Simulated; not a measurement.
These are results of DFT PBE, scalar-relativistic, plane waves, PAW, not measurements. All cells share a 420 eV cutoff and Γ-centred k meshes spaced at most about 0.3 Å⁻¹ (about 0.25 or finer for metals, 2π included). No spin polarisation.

These are static total energies at zero pressure.

Compare these two cells of Si₄Sn, each relaxed at this level.

A. Space group P6_3/mmc (No. 194), hexagonal, a = 3.706 Å, c = 16.781 Å. Si on its first site is surrounded by 3 Si at 2.38 Å, 4 Si at 2.88–2.97 Å and 1 Sn at 3.23 Å; Si on its second site is surrounded by 3 Si at 2.38 Å, 1 Si at 2.97 Å and 3 Sn at 3.06 Å; Sn has 8 Si at 3.06–3.23 Å and 6 Sn at 3.71 Å.

B. Space group P-3m1 (No. 164), trigonal, a = 3.702 Å, c = 16.844 Å. Si on its first site is surrounded by 3 Si at 2.38 Å, 4 Si at 2.87–2.97 Å and 1 Sn at 3.29 Å; around Si on its second site lie 3 Si at 2.38 Å and 5 Si at 2.87–2.97 Å; Si on its third site is surrounded by 3 Si at 2.38 Å, 1 Si at 2.97 Å and 3 Sn at 3.10 Å; Si on its fourth site is surrounded by 3 Si at 2.39 Å, 3 Sn at 3.04 Å and 1 Sn at 3.22 Å; Sn is surrounded by 8 Si at 3.04–3.29 Å and 6 Sn at 3.70 Å.

Question: Which would you expect to be lower, and how large is the difference?

Answer: B is lower, by 13 meV/atom. A has space group P6_3/mmc (No. 194), 20.0 Å³/atom and no gap on its mesh; B has space group P-3m1 (No. 164), 20.0 Å³/atom and no gap. Counting Si atoms around Sn (those within 1.25 times the shortest such distance or 1.15 times the sum of covalent radii; the shortest distance is added where it is long for a bond), A has Sn 8 from 3.1 Å and B has Sn 8 from 3.0 Å. Even the lower one lies +0.33 eV/atom against the reference forms of the elements (uncorrected), so neither is stable at this level. Both come from invented guesses. The lowest form computed isn't among them: it has space group R-3m (No. 166), 20.9 Å³/atom and lies 135 meV/atom below the best shown.

The k mesh leaves some 4 meV/atom of noise in the energy of each metallic cell. Weakly bound directions are ill-defined at this level, which has no dispersion term (P6_3/mmc, P-3m1), and this can change margins and order among such cells. Cells relaxed within their symmetry can be saddle points. Some candidate types were left out of the draw beforehand, so a known form may be missing.
